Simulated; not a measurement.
MoTe2 in the CdI2-type structure: a single-point calculation (HSE06). The geometry is the r2SCAN+rVV10 minimum.

Input (YAML):
```yaml
crystal:
  lattice:
    - [3.5194547085, 0.0, 0.0]
    - [-1.7597273543, 3.047937185, 0.0]
    - [0.0, 0.0, 7.2144517852]
  atoms:
    - { symbol: Mo, position: [0.0, 0.0, 0.0] }
    - { symbol: Te, position: [0.3333333333, 0.6666666667, 0.2534156295] }
    - { symbol: Te, position: [0.6666666667, 0.3333333333, 0.7465843705] }
kpoints:
  mp_grid: { grid: [6, 6, 4] }
  band_path:
    path:
      - [0.0, 0.0, 0.0]
      - [0.5, 0.0, 0.0]
      - [0.3333333333, 0.3333333333, 0.0]
      - [0.0, 0.0, 0.5]
      - [0.5, 0.0, 0.5]
      - [0.3333333333, 0.3333333333, 0.5]
      - [0.2333333333, 0.2333333333, 0.5]
    npoints: 1
hamiltonian:
  xc: hse06
scf:
  occupations: { method: fermi_dirac, width: 0.02 }
  n_extra_bands: 4
output:
  forces: true
  stress: true
  eigenvalues: true
```

Run as `dft run input.yaml --threads 2 --pin off --max-ram 2211MiB --backend cpu --events-out ev --progress --plain --runs-dir out`.

Question: It ran on 2 threads of Arm Neoverse V1, on a shared host. About how long did it take, and what peak of host memory did it reach?

Answer: About 2.3 min, with a peak of 1.7 GiB.

What the program printed (shortened):
```
Functional definition: HSE06
Crystal: 3 atoms, lattice volume = 77.390 Å³
Basis set: ecut = 420 eV, 1519 PW (Γ)
Bands: 27, of which v1, the nominal top of the filled ones, is band 23 counted from 1 (22 counted from 0)
Symmetry: 12 space group operations
Space group: P-3m1 (ITA 164)
k-points: 24 of 144
Exchange kernel: α = 0.2500, screened, ω = 0.2079 Å⁻¹, Wigner–Seitz truncation, v(0) = 1046.1049 eV·Å³, q-mesh 6×6×4
preconditioner: auto → none  [σ=0.020 eV  ℏωp=17.9 eV]
hybrid outer 1: dexx = +1.172e-2 eV, tail = 1.14e-4 eV
hybrid outer 2: dexx = +1.124e-6 eV, tail = 1.89e-8 eV, Δε = 1.67e-3 eV, ΔF = 2.18e-3 eV/Å
NSCF: frozen V_eff on 7 k-points
Free energy (F): -18926.900645 eV
Internal energy: -18926.898840 eV  (E = F + TS)
E sigma→0 (E₀):  -18926.899742 eV
Entropy (-TS):   -0.001805 eV (-0.602 meV/atom)
Fermi energy:    12.555621 eV
--- Per-component energies (eV) ---
  E_band       = -694.181687
  E_kinetic    = 801.490939
  E_local      = -3882.038745
  E_nonlocal   = -480.880251
  E_hartree    = 2151.729305
  E_xc         = -347.556652
  E_vxc        = -349.818506
  E_exx        = -132.087478
  E_paw        = -12489.687440
  E_vpaw       = -822.217955
  E_ewald      = -4547.067553
  E_core_change = -0.800663
  E_smearing   = -0.001805
--- Forces (eV/Å), atoms counted from 1 ---
  atom   1  Mo      0.00000      0.00000      0.00000
  atom   2  Te      0.00000      0.00000    -0.23798
  atom   3  Te      0.00000      0.00000      0.23798
--- Stress (GPa, compression-positive) ---
       -2.235036       0.000000       0.000000
        0.000000      -2.235036       0.000000
        0.000000       0.000000      -0.389095
  P = ⅓ Tr σ = -1.6197 GPa (-16.197 kbar)
--- Band table (eV; the first three rows and the last of 24) ---
  k-point 0: bands = […, 9.3091, 9.3091, 10.4800, 10.5560, 11.2121, 11.2121, 13.8531, 13.8531, 16.3300, 16.3300]
  k-point 1: bands = […, 9.1300, 9.3167, 9.3167, 11.2104, 11.2104, 11.3157, 13.7782, 13.7782, 16.4580, 16.4580]
  k-point 2: bands = […, 8.0694, 9.3245, 9.3245, 11.2087, 11.2087, 11.5337, 13.7084, 13.7084, 16.5841, 16.5841]
  k-point 23: bands = […, 6.6548, 6.6548, 7.8228, 8.6716, 8.6716, 12.3128, 12.3128, 13.1558, 15.6814, 15.6814]
```

The rows of the band table are 0: (0, 0, 0) = Γ, 1: (0, 0, 1/4), 2: (0, 0, -1/2) = A, 23: (1/3, 1/3, -1/2) = H.

Levels at the listed points, from bands.tsv (eV from the Fermi energy, bands near the gap, counted from 0):
```tsv
# k_distance	band_18	band_19	band_20	band_21	band_22	band_23	band_24	band_25	band_26
# fermi_ev = 12.555616
# [0, 0, 0] at k_distance = 0.000000
# [0.5, 0, 0] at k_distance = 1.030727
# [0.3333333333, 0.3333333333, 0] at k_distance = 1.625818
# [0, 0, 0.5] at k_distance = 2.893160
# [0.5, 0, 0.5] at k_distance = 3.923888
# [0.3333333333, 0.3333333333, 0.5] at k_distance = 4.518979
# [0.2333333333, 0.2333333333, 0.5] at k_distance = 4.876033
# levels_relative_to = fermi_ev
0.000	-3.247	-2.076	-2.000	-1.343	-1.343	1.297	1.297	3.774	3.774
1.031	-4.678	-3.718	-3.701	-2.288	-1.339	0.665	1.031	2.649	3.484
1.626	-5.911	-4.305	-3.979	-3.979	0.312	0.312	0.535	2.143	2.143
2.893	-3.231	-3.231	-1.347	-1.347	-1.022	1.153	1.153	4.028	4.028
3.924	-4.848	-3.779	-2.730	-2.620	-1.074	0.664	1.300	2.948	3.431
4.519	-5.901	-4.733	-3.884	-3.884	-0.243	-0.243	0.600	3.126	3.126
4.876	-4.395	-4.191	-3.889	-3.338	-0.419	-0.383	1.285	1.588	3.032
```
In order the rows are Γ, M, K, A, L, H, H–A (0.30).

HSE06 gives no gap: the lowest nominally empty band dips 0.70 eV below the top of the last filled one (its bottom at H–A (0.30 of the way from H), the top at K), so the cell is a metal or semimetal at this level. (A hybrid can keep a metallic filling that it started from; no other start was tried.) The mean pressure at these positions is -1.6 GPa, compression counted positive. (The program warns that its thresholds are loose for a hybrid's stress.) The largest force is 0.24 eV/Å.

(Calculated; spin-unpolarised; the phase may be known or hypothetical.)

No spin-orbit coupling is included; it can move band edges with weight on the heavy atoms by tenths of an eV.

Where bands overlap, v1 and c1 are numbered by the electron count and aren't everywhere filled or empty.

The meshes of the hybrids are coarse, so their gaps aren't converged to the digits shown.
